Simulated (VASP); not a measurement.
From VASP inputs to the unnamed code: Mg₂Sn (antifluorite)

INCAR

```
EDIFF = 1E-7
LWAVE = .FALSE.
LCHARG = .FALSE.
IBRION = -1
NELM = 120
LASPH = .TRUE.
NBANDS = 16
SIGMA = 0.02
LREAL = .FALSE.
ISMEAR = -1
NSW = 0
GGA = PS
PREC = Accurate
ISIF = 2
ENCUT = 520
```

KPOINTS

```
KPOINTS created by Atomic Simulation Environment
0
Gamma
6 6 6
0 0 0
```

KPOINTS_OPT

```
special points
6
Reciprocal
0.0000000000 0.0000000000 0.0000000000 1
0.5000000000 0.0000000000 0.5000000000 1
0.5000000000 0.2500000000 0.7500000000 1
0.3750000000 0.3750000000 0.7500000000 1
0.5000000000 0.5000000000 0.5000000000 1
0.6250000000 0.2500000000 0.6250000000 1
```

POSCAR

```
Sn Mg
 1.0000000000000000
     0.0000000000000000    3.3799352828128368    3.3799352828128368
     3.3799352828128368   -0.0000000000000000    3.3799352828128368
     3.3799352828128368    3.3799352828128368    0.0000000000000000
 Sn  Mg
   1   2
Cartesian
 -0.0000000000000000  0.0000000000000000 -0.0000000000000000
  1.6899676414064184  1.6899676414064184  1.6899676414064184
  5.0699029242192548  5.0699029242192548  5.0699029242192548
```

VASP ran with the recommended PBE PAW datasets (18 valence electrons in the cell).

**Question.** Translate these files to an unnamed-code input.

**Answer.** 

```yaml
crystal:
  lattice:
    - [0.0, 3.3799352828, 3.3799352828]
    - [3.3799352828, 0.0, 3.3799352828]
    - [3.3799352828, 3.3799352828, 0.0]
  atoms:
    - { symbol: Sn, position: [0.0, 0.0, 0.0] }
    - { symbol: Mg, position: [0.25, 0.25, 0.25] }
    - { symbol: Mg, position: [0.75, 0.75, 0.75] }
kpoints:
  mp_grid: { grid: [6, 6, 6] }
  band_path:
    path:
      - [0.0, 0.0, 0.0]
      - [0.5, 0.0, 0.5]
      - [0.5, 0.25, 0.75]
      - [0.375, 0.375, 0.75]
      - [0.5, 0.5, 0.5]
      - [0.625, 0.25, 0.625]
    npoints: 1
hamiltonian:
  xc: pbesol
scf:
  occupations: { method: fermi_dirac, width: 0.02 }
  n_extra_bands: 4
output:
  forces: true
  stress: true
  eigenvalues: true
```

Other inputs would serve too.

```json
{"": "gap between bands v and c", "VASP": "-0.13 eV (bands overlap: a metal)", "unnamed code": "-0.13 eV (bands overlap: a metal)"}
{"": "least direct gap", "VASP": "1.36 eV", "unnamed code": "1.36 eV"}
{"": "pressure", "VASP": "-0.4 GPa", "unnamed code": "-0.3 GPa"}
```

The two codes use different PAW datasets and cutoffs. VASP's cell holds 18 valence electrons and the unnamed code's 34. The unnamed code's stress includes a Pulay correction; VASP's doesn't.

Timing: the PBEsol single point behind this (3 atoms in its input) took 24 s on one MPI rank of Intel Xeon Platinum 8488C. The command was `mpirun -np 1 vasp_std`. The host was shared with other jobs.
